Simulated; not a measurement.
**NbTe$_{2}$: from a first guess to the relaxed CdI2 type**

First guess:

```xyz
3
Lattice="3.9979 0.0000 0.0000 -1.9989 3.4623 0.0000 0.0000 0.0000 6.3966" Properties=species:S:1:pos:R:3 pbc="T T T"
Nb    0.0000    0.0000    0.0000
Te    0.0000    2.3082    1.5992
Te    1.9989    1.1541    4.7975
```

Computed with DFT, PBE, PAW with the program's default frozen-core files, scalar-relativistic.

Cell and atoms relax within the symmetry of the start on a 12×12×7 k mesh with 0.03 eV Fermi–Dirac smearing.

The start is built from a prototype, known or not as a phase of this compound; the cutoff is 420 eV.

Spin polarisation is left out, and whether a magnetic state lies lower isn't shown here.

Spin–orbit coupling is left out, though it moves levels of the heavy atoms by tenths of an eV or more.

Problem. What is the pressure of the first guess?

Solution. -0.07 GPa.

Problem. What does it relax to?

Solution. a = 3.683 Å, b = 3.683 Å, c = 7.395 Å, α = 90.00°, β = 90.00°, γ = 120.00° (conventional cell), 28.96 Å³ per atom:
```
CELL_PARAMETERS angstrom
3.68290 0.00000 0.00000
-1.84145 3.18949 0.00000
0.00000 0.00000 7.39518
ATOMIC_POSITIONS crystal
Nb 0.00000 0.00000 0.00000
Te 0.33333 0.66667 0.24930
Te 0.66667 0.33333 0.75070
```

Problem. How much energy does the relaxation release?

Solution. 146 meV/atom.

The run behind this (3 atoms in its input) took 2.6 min (wall time) on one thread (processor not recorded). Command: `dft run input.yaml --threads 1 --pin off --max-ram 3072MiB --backend cpu --events-out ev --progress --plain --runs-dir out`. The program was a development build.
